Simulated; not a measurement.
**La3Si2F: competing structures**

Theory: DFT PBE, scalar-relativistic, plane waves, PAW. Settings: cutoff 420 eV, Γ-centred meshes spaced at most about 0.3 Å⁻¹, and about 0.25 Å⁻¹ or finer for metals (2π included), Gaussian smearing. No spin polarisation.

Energies over the elements count from the elements' standard structures at the same level (F₂ as a molecule), with no fitted energy shifts.

Temperature and zero-point effects are left out. The comparison covers the computed candidates alone.

Invented guesses were relaxed alike, and ends that match in structure were merged. ΔE counts from the first row. Coordination counts La or Si atoms around F (for each partner element, those within 1.25 times its shortest distance or 1.15 times the sum of covalent radii, where it is the nearest in units of that sum or under 1.3; the shortest distance is added where it exceeds 1.18 times the sum of covalent radii). The ends were matched against large subsets of the Crystallography Open Database and the Materials Project, so a missing match doesn't prove that a structure is unreported.

```csv
#,reached from,type and space group,atoms,Å³/atom,coordination,ΔE (meV/atom),gap on mesh (eV),in databases
1,Eu2H3Br type (P-3m1),P-3m1 (No. 164),6,26.4,F 6,0,0.00,no match
2,Ba2H3Br type (P-3m1),P-3m1 (No. 164),6,24.5,F 8,179,0.00,no match
3,Li2CeO3 type (Cmmm),Cmmm (No. 65),6,29.1,F 6,301,0.00,no match
4,SmAl3Pd2 type (P6/mmm),P6/mmm (No. 191),6,35.9,F 12 from 4.4 Å,691,0.00,no match
5,random cell,P4/mmm (No. 123),6,30.2,F 2,888,0.00,no match
6,random cell,P4/mmm (No. 123),6,41.7,F 4,1267,0.00,no match
7,random cell,I4/mmm (No. 139),6,28.7,F 6,1347,0.00,no match
```

The lowest: Space group P-3m1 (No. 164), trigonal, a = 4.336 Å, c = 9.743 Å. La on a site of symmetry 3m has 3 F at 2.89 Å and 3 Si at 2.96 Å; La on a site of symmetry -3m has 6 Si at 3.12 Å; Si has 6 La at 2.96–3.12 Å; around F lie 6 La at 2.89 Å. Its energy over the elements is −1.24 eV/atom. It lies below the elements, which doesn't yet make it stable against other compounds or structures. An observed structure of this formula, if there is one, may be missing.

```yaml
crystal:
  lattice:
    - [4.33551, 0.00000, 0.00000]
    - [-2.16775, 3.75466, 0.00000]
    - [0.00000, 0.00000, 9.74344]
  atoms:
    - { symbol: La, position: [0.66667, 0.33333, 0.14737] }
    - { symbol: La, position: [0.33333, 0.66667, 0.85263] }
    - { symbol: La, position: [0.00000, 0.00000, 0.50000] }
    - { symbol: Si, position: [0.66667, 0.33333, 0.69139] }
    - { symbol: Si, position: [0.33333, 0.66667, 0.30861] }
    - { symbol: F, position: [0.00000, 0.00000, 0.00000] }
```

The second: Space group P-3m1 (No. 164), trigonal, a = 5.250 Å, c = 6.145 Å. La on a site of symmetry 3m is surrounded by 5 Si at 3.04–3.15 Å, 3 F at 3.22 Å and 6 La at 3.62–3.74 Å; La on a site of symmetry -3m is surrounded by 2 F at 3.07 Å, 6 Si at 3.23 Å and 6 La at 3.62 Å; Si is surrounded by 8 La at 3.04–3.23 Å, 3 F at 3.60 Å and 3 Si at 3.77 Å; F has 8 La at 3.07–3.22 Å and 6 Si at 3.60 Å. Counting La or Si atoms around F, the first has F 6 and the second has F 8. Cells relaxed within their symmetry can be saddle points. Some structure types and database cells were kept out of the candidates from the start, so a known form may be missing.
